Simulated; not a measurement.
# A small benchmark: atomisation enthalpy at 298 K

10 molecules with nitrogen; the atomisation enthalpy at 298 K in kJ/mol, computed less measured. Shapes, held fixed at every level: PBE0-D4/def2-TZVP. Flexible molecules stand in one conformer, not always the lowest. Thermal terms are harmonic and unscaled (PBE0-D4/def2-TZVP); the spin-orbit lowering of the free atoms is taken from their spectra. Programs: an electronic-structure code. Measured values: Active Thermochemical Tables, CRC Handbook of Chemistry and Physics.

Levels: A = HF/def2-TZVPP; B = r2SCAN0-D4/def2-TZVPP; C = wB97X-V/def2-TZVPP.

| molecule | from tabulated heats | A | B | C |
| --- | --- | --- | --- | --- |
| C2N2 (bisisocyanide) | 1766 | -837 | -103 | +14 |
| HOCN (cyanic acid) | 1671 | -697 | -83 | -2 |
| NH3 (ammonia) | 1172 | -411 | -39 | -1 |
| CH3N (methanimine) | 1755 | -586 | -53 | +1 |
| H3NO (hydroxylamine) | 1419 | -637 | -67 | +5 |
| C2H4N2S2 (dithiooxamide) | 3722 | -1418 | -88 | +13 |
| C4H7N (isobutyronitrile) | 4843 | -1366 | -89 | -8 |
| C4H7NO (2-methyloxazoline) | 5246 | -1596 | -89 | +12 |
| C4H9N (pyrrolidine) | 5306 | -1492 | -61 | +13 |
| C4H11N (isobutylamine) | 5837 | -1596 | -64 | +6 |

(1) Sum up the errors.

## Answers

(1) 
| level | kind | mean error | mean absolute error | worst case |
| --- | --- | --- | --- | --- |
| HF/def2-TZVPP | Hartree–Fock | -1063.6 | 1063.6 | C4H7NO |
| r2SCAN0-D4/def2-TZVPP | global hybrid | -73.6 | 73.6 | C2N2 |
| wB97X-V/def2-TZVPP | range-separated hybrid | +5.3 | 7.5 | C2N2 |

On this set wB97X-V/def2-TZVPP has the smallest mean absolute error and HF/def2-TZVPP the largest. HF/def2-TZVPP is too low in 10 of 10; r2SCAN0-D4/def2-TZVPP is too low in 10 of 10; wB97X-V/def2-TZVPP is too high in 7 of 10. Heats of the atoms come from ATcT where it has them. For HF/def2-TZVPP the error tends to grow with the atomisation enthalpy. Hartree–Fock lacks correlation and underbinds. The set is small.

Run times: 40 timed runs behind this (inputs of 4 to 16 atoms) took 0.85 s to 16 min of wall time each (median 6.8 s), on 2 to 4 threads of various AMD EPYC, Arm Neoverse and Intel Xeon processors (where recorded). Among them: r2SCAN0-D4/def2-TZVPP single point (10 runs), 0.85 to 7 s each; wB97X-V/def2-TZVPP single point (10 runs), 1.3 to 11 s each; PBE0-D4/def2-TZVP vibrational analysis (10 runs), 6.5 s to 6.2 min each. This isn't a like-for-like benchmark. Some hosts were shared, and the program was a development build.
